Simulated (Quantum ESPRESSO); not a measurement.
Write the native input for Quantum ESPRESSO 7.5 that does the following.

* Task: single point
* Functional: PBE
* Potentials or basis: GBRV 1.5 PBE
* Cutoff: 612 eV
* Density cutoff: 4898 eV
* k mesh: 5 × 5 × 4
* Occupations: gaussian, width 0.05 eV
* Spin: collinear spin, ferromagnetic start
* Starting moments: [2.0, 2.0, 0.0, 0.0] μB
* Hubbard terms: Ti d U = 2 eV
* Hubbard projectors: ortho-atomic
* Double: 2
* Start of the occupations: atomic
* Moments locked: none
* Magnetic state asked for: fm
* Formal shell electrons: 1 d2, 2 d2
* SCF threshold: 1.6e-07 Ry
* Most SCF iterations: 100
* Mixing ndim: 20
* Mixing beta: 0.7

TiO:

```
Ti O
1.0
     3.63091    0.00000    0.00000
     0.00000    3.63091    0.00000
     0.00000    0.00000    4.52049
Ti O
2 2
Direct
  0.00000 0.50000 0.00000
  0.50000 0.00000 0.50000
  0.00000 0.00000 0.25000
  0.00000 0.00000 0.75000
```

The cell comes from a database or a generator and needn't be the stable form of this composition.

The input as run:

pw.in

```
&CONTROL
  calculation = 'scf'
  prefix = 'pwscf'
  outdir = './tmp'
  pseudo_dir = './pseudo'
  tprnfor = .true.
  tstress = .true.
  disk_io = 'nowf'
/
&SYSTEM
  ibrav = 0
  nat = 4
  ntyp = 2
  ecutwfc = 45
  ecutrho = 360
  nbnd = 29
  occupations = 'smearing'
  smearing = 'gaussian'
  degauss = 0.00367493
  nspin = 2
  starting_magnetization(1) = 0.1667
  starting_magnetization(2) = 0
/
&ELECTRONS
  conv_thr = 1.6d-07
  electron_maxstep = 100
  mixing_beta = 0.7
  mixing_ndim = 20
/
ATOMIC_SPECIES
Ti    47.8670 ti_pbe_v1.4.uspp.F.UPF
O     15.9990 o_pbe_v1.2.uspp.F.UPF
CELL_PARAMETERS angstrom
   3.6309085400    0.0000000000    0.0000000000
   0.0000000000    3.6309085400    0.0000000000
   0.0000000000    0.0000000000    4.5204896500
ATOMIC_POSITIONS crystal
Ti     0.0000000000    0.5000000000    0.0000000000
Ti     0.5000000000    0.0000000000    0.5000000000
O      0.0000000000    0.0000000000    0.2500000000
O      0.0000000000    0.0000000000    0.7500000000
K_POINTS automatic
5 5 4 0 0 0
HUBBARD {ortho-atomic}
U Ti-3d 2.0
```

Potentials or basis: GBRV 1.5 PBE.

Launch:

```bash
$ OMP_NUM_THREADS=1 mpirun -n 2 pw.x -nk 2 -in pw.in > pw.out
```

It gave:

```yaml
Pressure: -17.0 GPa
Band_gap_on_the_k_mesh: none (metal or under the smearing width)
Net_moment: 0.00 μB per cell
Absolute_moment: 0.00 μB per cell
Valence_electrons_inside_the_program's_atomic_spheres: Ti 8.97; O 5.80
```

Caveat: the k mesh is coarse.

It took 36 s on 2 MPI ranks on Arm Neoverse V2 (shared host), peak memory 0.38 GiB a rank.
